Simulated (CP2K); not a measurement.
PdAu:

```xyz
2
Lattice="3.0511 0.0000 0.0000 -1.5256 2.6423 0.0000 0.0000 0.0000 4.5750" Properties=species:S:1:pos:R:3 pbc="T T T"
Pd    0.0000    0.0000    2.2875
Au    1.5256    0.8808    0.0000
```

The cell was built by a generator and needn't be a form met in nature.

Base run:

* Program: CP2K 2026.2
* Functional: RPBE
* Potentials or basis: POTENTIAL_UZH Pd GTH-PBE-q18, Au GTH-PBE-q11; TZVP-MOLOPT-PBE-GTH basis
* Density cutoff: 10204 eV
* k mesh: 10 × 10 × 6
* Occupations: fermi-dirac, width 0.05 eV
* Spin: no spin polarisation

Its results: band gap on the k mesh none (metal or under the smearing width); pressure -4.9 GPa.

Question: The run is repeated on the same cell with these changes: functional from RPBE to revPBE. What comes out?

Answer: Band gap on the k mesh none (metal or under the smearing width); pressure -5.8 GPa.

Caveats: the potentials were made for another functional, which shifts forces and pressure; spin-orbit coupling is left out, which moves the levels of the heavy elements; the basis of atomic orbitals isn't converged, which shifts pressures, moduli and gaps.

Wall-clock times with 2 atoms in the input: revPBE band structure, 2 min; RPBE band structure, 2.1 min. They ran on one thread of Arm Neoverse V1. Launch command: `OMP_NUM_THREADS=1 cp2k.psmp -i pdau_bands.inp -o pdau_bands.out`. This isn't a like-for-like benchmark. The hosts were shared, so the times are rough.
